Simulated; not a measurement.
Ti, dhcp: geometry optimisation

Level of theory: DFT, LDA (PW92), plane waves (420 eV) with PAW, scalar-relativistic. The PAW files were generated under PBE, with cores re-solved for the functional.

k-point mesh 12×12×4, Fermi-Dirac smearing 0.1 eV, no spin polarisation. Cell and atoms relax.

Starting structure:

```xyz
4
Lattice="2.9229 0.0000 0.0000 -1.4615 2.5313 0.0000 0.0000 0.0000 9.5463" Properties=species:S:1:pos:R:3 pbc="T T T"
Ti    0.0000    0.0000    0.0000
Ti    0.0000    0.0000    4.7732
Ti    0.0000    1.6876    2.3866
Ti    1.4615    0.8438    7.1597
```

Task: What cell does the relaxation end in?

Result: P6_3/mmc with a = 2.857 Å, c = 9.156 Å (c/a = 3.205); 16.18 Å³ per atom against 17.66 at the start (-8.4 %).

Task: How much energy does the relaxation gain?

Result: 47.4 meV per atom.

Path of the relaxation (the plane waves are chosen anew near the end, which can shift the energy a little):

```csv
step,E − E(final) (meV/atom),V (Å³/atom),P (GPa),max force (eV/Å)
0,47.38,17.658,-9.31,0.000
1,10.07,15.542,5.28,0.000
2,0.09,16.244,-0.49,0.000
3,-0.13,16.184,-0.03,0.000
4,-0.17,16.180,0.01,0.000
5,0.00,16.180,-0.01,0.000
```

Run time: the run behind this (4 atoms in its input) took 19 s on 2 threads (processor not recorded). The program was a development build.
